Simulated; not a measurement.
What DFT gives for Sr2Ag2SbP2

```yaml
crystal:
  lattice:
    - [4.78261, 0.02639, -0.06104]
    - [-2.36845, 4.09188, 0.04516]
    - [-0.11395, 0.03156, 8.88746]
  atoms:
    - { symbol: P, position: [0.34982, 0.70763, 0.24345] }
    - { symbol: P, position: [0.64432, 0.26730, 0.74541] }
    - { symbol: Sr, position: [0.97883, 0.96969, 0.00755] }
    - { symbol: Sr, position: [0.01233, 0.04036, 0.51176] }
    - { symbol: Ag, position: [0.30397, 0.65672, 0.75075] }
    - { symbol: Ag, position: [0.60837, 0.31727, 0.26658] }
    - { symbol: Sb, position: [0.63711, 0.33895, 0.98686] }
```

The numbers come from plane-wave PAW DFT: r2SCAN, no spin polarisation, 500 eV, 4×5×2 (shifted by 0, 0.5, 0 steps) k points, gaussian occupations (width 0.2246 eV). Nothing was relaxed.

Q: Which atom feels the largest force, and which way?

A: The largest is on P2: 6.01 eV/Å, components (1.17, -0.79, -5.84). It makes 175° with the line to a nearest neighbour, Sb7 at 2.18 Å, pointing away from it.

Q: Is it stable against the elements?

A: 0.15 eV an atom against the elements' usual phases (free molecules for gases, crystals otherwise, with no correction for O₂ or N₂), so at this geometry it isn't bound against them. Relaxing would lower it.

Q: Is the cell too large or too small?

A: The pressure is 10.3 GPa (compression positive), so with the atoms held at these fractions the cell would first expand; the forces are large, so a full relaxation may end otherwise. The principal stresses 1.4, 11.5, 18.1 GPa differ, so its shape would change too.

Q: Metal or insulator?

A: It is a metal, with about 4 states/eV a cell as the mean within 0.25 eV of the Fermi level, mostly Sb p (37 %) and P p (32 %).

Origin: a cell with a point defect, so it need not be a known compound. Caveats: many states at the Fermi level without spin polarisation, so a magnetic state may lie lower; the k mesh is coarse if the cell is a metal; atoms or cell far from equilibrium; wide smearing.

Run time: the run behind this (7 atoms in its input) took 1.7 min of wall time on 2 threads (processor not recorded). The program was a development build.
